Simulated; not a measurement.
# ZrO2 (P2_1/c): relaxation of cell and ions, by script

All numbers are computed with the Python package of the program. Level of theory: DFT PBE, plane waves, PAW.

## 1. The structure

The structure is monoclinic, space group P2_1/c (No. 14). Conventional cell: a = 5.149 Å, b = 5.202 Å, c = 5.323 Å, α = 90.00°, β = 99.16°, γ = 90.00°. Zr (site symmetry 1) is surrounded by 7 O at 2.05 to 2.27 Å. O (site symmetry 1) is surrounded by 4 Zr at 2.15 to 2.27 Å. O (site symmetry 1) has 3 Zr at 2.05 to 2.16 Å as nearest neighbours.

The script holds or builds the structure itself.

## 2. The code

File zro2_vcrelax.py:

```python
import warnings

import dft as az
from ase import Atoms
from ase.neighborlist import neighbor_list
import numpy as np

def edges_and_angles(cell):
    cell = np.asarray(cell)
    a, b, c = np.linalg.norm(cell, axis=1)
    cosines = cell[1] @ cell[2] / (b * c), cell[0] @ cell[2] / (a * c), cell[0] @ cell[1] / (a * b)
    return (a, b, c, *np.degrees(np.arccos(cosines)))


def main() -> None:
    warnings.simplefilter("ignore", az.DeckWarning)

    cell = (
        az.Lattice.of([5.1487, 0.0, 0.0], [0.0, 5.2023, 0.0], [-0.84776, 0.0, 5.25516])
        .atom("Zr", [0.2762, 0.0397, 0.209])
        .atom("Zr", [0.7238, 0.5397, 0.291])
        .atom("Zr", [0.7238, 0.9603, 0.791])
        .atom("Zr", [0.2762, 0.4603, 0.709])
        .atom("O", [0.449, 0.7559, 0.4792])
        .atom("O", [0.551, 0.2559, 0.0208])
        .atom("O", [0.551, 0.2441, 0.5208])
        .atom("O", [0.449, 0.7441, 0.9792])
        .atom("O", [0.0694, 0.3315, 0.3463])
        .atom("O", [0.9306, 0.8315, 0.1537])
        .atom("O", [0.9306, 0.6685, 0.6537])
        .atom("O", [0.0694, 0.1685, 0.8463])
    )

    base = (
        cell.calculation()
        .kpoints(mesh=(4, 4, 4))
        .occupations("fixed")
        .functional("pbe")
        .relax(force_tolerance=0.02, max_steps=60, fix_cell=["c/a", "angles"])
    )
    steps = []


    def collect(event):
        if event["event"] == "relax_step":
            steps.append(event["data"])


    result = base.session().plan().execute(on_event=collect)
    data = result.report
    for s in steps:
        flag = "" if s["accepted"] else "  (rejected)"
        print("step %2d  E = %.5f eV  largest force component = %.4f eV/A%s" % (s["step"], s["lagrangian_ev"], s["allowed_force_max_ev_ang"], flag))

    first, last = steps[0], steps[-1]
    symbols = [site.symbol for site in result.lattice.sites]
    print(f"energy gained {first['lagrangian_ev'] - last['lagrangian_ev']:.4f} eV in {len(steps) - 1} steps")
    for label, vectors in (("before", first["cell_ang"]), ("after", result.lattice.cell_ang)):
        print(label, "a b c (A) {:.4f} {:.4f} {:.4f}  angles {:.2f} {:.2f} {:.2f}".format(*edges_and_angles(vectors)), f" V = {abs(np.linalg.det(vectors)):.3f} A^3")
    print("final stress xx yy zz (GPa, compression positive):", np.round(np.diag(data["stress_gpa"]), 3) + 0.0)

    final = Atoms(symbols, positions=last["positions_ang"], cell=result.lattice.cell_ang, pbc=True)
    i, j, d = neighbor_list("ijd", final, 4.5)
    print("neighbours within 1.1 times the shortest distance of each atom (A)")
    for atom in range(len(final)):
        near = [m for m in np.argsort(d) if i[m] == atom]
        shell = [m for m in near if d[m] < 1.1 * d[near[0]]]
        print(f"{symbols[atom]}{atom} ({len(shell)}):", ", ".join(f"{symbols[j[m]]} {d[m]:.3f}" for m in shell))

    change = np.array(last["positions_ang"]) @ np.linalg.inv(last["cell_ang"]) - np.array(first["positions_ang"]) @ np.linalg.inv(first["cell_ang"])
    moved = np.linalg.norm(change @ np.array(last["cell_ang"]), axis=1)
    print("displacement within the cell, strain taken out (A):", " ".join(f"{s}:{d:.3f}" for s, d in zip(symbols, moved)))

    print("atom   start x y z (A)              end x y z (A)")
    for symbol, a, b in zip(symbols, first["positions_ang"], last["positions_ang"]):
        print(f"{symbol:3s}", " ".join(f"{v:8.4f}" for v in a), "  ", " ".join(f"{v:8.4f}" for v in b))

    energy = data["free_energy_ev"]
    print("ZrO2: {:.6f} eV = {:.6f} Ry = {:.6f} Ha".format(energy, energy / 13.605693, energy / 27.211386))
    print("Fermi level {:.4f} eV, {} k-points, {} symmetry operations".format(data["fermi_energy_ev"], data["n_kpoints"], data["n_symmetry_ops"]))


if __name__ == "__main__":
    main()
```

## 3. Launch

Started as:

```console
$ python zro2_vcrelax.py
```

**Question.** How long does this script take on 1 thread of Arm Neoverse V2, shared host, and how much memory does it need?

About 1.9 min, with a peak of 0.6 GiB.
